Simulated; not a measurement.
**ThTe (CsCl-type structure)**

**The experiment.** The Crystallography Open Database holds a cell as deposited of cubic ThTe (space group Pm-3m), temperature not stated (1976): a = 3.824 Å, 27.96 Å³/atom.

Computed with an electronic-structure code (plane waves, PAW, 420 eV cutoff): HSE06, scalar-relativistic, no spin polarisation, 6×6×6 k-mesh, Gaussian smearing of 0.05 eV. The datasets are the program's generated set soft_2.

```
CELL_PARAMETERS angstrom
3.83140 0.00000 0.00000
0.00000 3.83140 0.00000
0.00000 0.00000 3.83140
ATOMIC_POSITIONS crystal
Th 0.00000 0.00000 0.00000
Te 0.50000 0.50000 0.50000
```

The start was a prototype's sites filled with these elements; the Crystallography Open Database holds the compound in this structure.

The cell above was scaled in volume, its shape and atoms being fixed by the lattice's symmetry. Energies are counted from the cell above.

The volume is at zero pressure for this level.

| V (Å³/atom) | ΔE (meV/atom) | P from the stress (GPa) |
| --- | --- | --- |
| 26.997 | 13.92 | 4.11 |
| 27.559 | 3.36 | 1.95 |
| 28.122 | 0.00 | 0.00 |
| 28.684 | 3.13 | -1.75 |
| 29.247 | 12.09 | -3.32 |

**Question.** Do the energies and the pressures agree? Compare −ΔE/ΔV between neighbouring points (1 meV/Å³ = 0.1602 GPa) with the mean of their pressures.

**Answer.** 
| interval (Å³/atom) | −ΔE/ΔV (GPa) | mean P (GPa) |
| --- | --- | --- |
| 27.00 to 27.56 | 3.0 | 3.0 |
| 27.56 to 28.12 | 1.0 | 1.0 |
| 28.12 to 28.68 | -0.9 | -0.9 |
| 28.68 to 29.25 | -2.6 | -2.5 |
They differ by 0.02 GPa at most.

**Question.** What do the two routes give for V0, B0 and B0′?

**Answer.** A third-order Birch–Murnaghan fit of the energies: V0 = 28.12 Å³/atom, B0 = 92 GPa, B0′ = 4.3. A polynomial of P in ln V, with B = −dP/d ln V at P = 0: V0 = 28.12 Å³/atom, B0 = 92 GPa, B0′ = 4.3.

B0·V0 = 92.3 GPa × 28.12 Å³ = 16.19 eV/atom sets the scale: near the minimum ΔE ≈ ½ B0 V0 x², with x = V/V0 − 1, and a pressure of 0.9 GPa squeezes the volume by about 1 %. At the ends of the curve: x = −4.0 % predicts 13.0 meV/atom and the run gives 13.9; x = +4.0 % predicts 13.0 meV/atom and the run gives 12.1. The curve is steeper than the parabola on the compressed side and flatter on the expanded side: the bulk modulus rises with pressure.

**Against experiment.** HSE06 gives 3.831 Å and 28.12 Å³/atom, +0.6 % in volume (+0.2 % in length) from the database's cell. Agreement this close is partly luck: the calculation is for a static lattice, the crystal has zero-point motion and thermal expansion.

These numbers lack spin–orbit coupling. Pressures of hybrids are less tightly converged. For a metal under a hybrid functional this mesh is coarse.

The matching energy and stress routes show that the equation of state is internally consistent: both give a bulk modulus of 92 GPa and the same equilibrium volume. This agreement does not test the functional itself, since both routes derive from the same electronic description.

The asymmetry of the curve reflects the different ranges of repulsion and bonding. Compression increases the overlap of closed shells and the kinetic energy of the electrons rapidly, whereas the attraction weakens more gradually on expansion. In a simple ionic count, tellurium takes two of thorium's four valence electrons, leaving two for metal-centred states, mainly 6d with some 5f admixture. Resistance to compression therefore probably combines polar Th–Te bonding and ion-core repulsion with a metallic contribution, rather than arising from a purely ionic lattice.

The volume scan supports a minimum under uniform compression and expansion within the CsCl-type structure, but does not establish its preference over rocksalt or its resistance to shear.

Timing: 5 of the runs behind this (HSE06 single point; inputs of 2 atoms) needed 30 s to 3.4 min of wall time each (median 30 s), on 4 threads of Arm Neoverse V1. Launch command: `dft run input.yaml --threads 4 --pin off --max-ram 8192MiB --backend cpu --events-out ev --progress --plain --runs-dir out`. The hosts were shared, and the program was a development build.
